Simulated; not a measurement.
An ordered 4-atom cell of AlGaN2 on the rocksalt lattice (P4/mmm), relaxed with r2SCAN in a plane-wave code. Space group P4/mmm (No. 123), tetragonal; a = 2.923 Å, c = 4.137 Å in the conventional setting, 8.83 Å³ an atom. Al is surrounded by 6 N at 2.07 Å; N is surrounded by 4 Ga at 2.07 Å and 2 Al at 2.07 Å; Ga is surrounded by 6 N at 2.07 Å; N is surrounded by 4 Al at 2.07 Å and 2 Ga at 2.07 Å.

The axes x, y and z are those of this cell:
```
CELL_PARAMETERS angstrom
2.92256 0.00000 0.00000
0.00000 2.92256 0.00000
0.00000 0.00000 4.13723
ATOMIC_POSITIONS crystal
Al 0.00000 0.00000 0.00000
N 0.00000 0.00000 0.50000
Ga 0.50000 0.50000 0.50000
N 0.50000 0.50000 0.00000
```

Unstrained: The PBE gap is indirect, 1.178 eV (R to M), below the direct gap of 2.321 eV at Γ. With r2SCAN the valence top lies at R and the conduction bottom at M, 1.746 eV higher; the smallest vertical gap, at Γ, is 2.918 eV. With HSE06 the valence top lies at R and the conduction bottom at M, 2.545 eV higher; the smallest vertical gap, at Γ, is 3.681 eV. Meshes: PBE 8×8×6, r2SCAN 8×8×6, HSE06 6×6×4. Strains are changes of length per length. After each strain the atoms were relaxed again with r2SCAN within the symmetry that the strain leaves, so tilts or polar shifts that break it weren't tested; points keep the names that they have in the unstrained zone. All values are calculated for a non-magnetic cell, which may be hypothetical.

Problem. Apply epitaxial -5.19 % in the xy plane, free normal strain +5.65 %. How far does the gap move, against the unstrained cell?

Solution. PBE: the gap goes from 1.178 to 0.964 eV (-0.214 eV). r2SCAN: the gap goes from 1.746 to 1.547 eV (-0.199 eV). HSE06: the gap goes from 2.545 to 2.396 eV (-0.149 eV). The r2SCAN energy rises by 80.6 meV an atom.

Problem. Apply isotropic -5.82 % on every length. How far does the gap move, against the unstrained cell?

Solution. PBE: the gap goes from 1.178 to 2.446 eV (+1.268 eV). r2SCAN: the gap goes from 1.746 to 3.088 eV (+1.342 eV). HSE06: the gap goes from 2.545 to 4.017 eV (+1.472 eV). The r2SCAN energy rises by 266.2 meV an atom.

The meshes of the hybrids are coarse, so their gaps aren't converged to the digits shown.

Wall time of the runs with 4 atoms in the input: PBE single point (2 runs), 0.79 to 0.81 s each on 4 threads; PBE band structure, 2.1 s on 2 threads; r2SCAN single point (3 runs), 1.9 to 4.3 s each on 2 to 4 threads; PBE relaxation, 14 s on 2 threads; r2SCAN relaxation, 14 s on 2 threads; HSE06 single point (3 runs), 19 to 60 s each on 2 to 4 threads. They ran on AMD EPYC 7R43 (Zen 3), where recorded. Launch command of the longest: `dft run input.yaml --threads 2 --pin off --max-ram 2211MiB --backend cpu --events-out ev --progress --plain --runs-dir out`. The times give a sense of scale, and aren't a controlled comparison. Some hosts were shared, so the times are rough. The program was a development build.
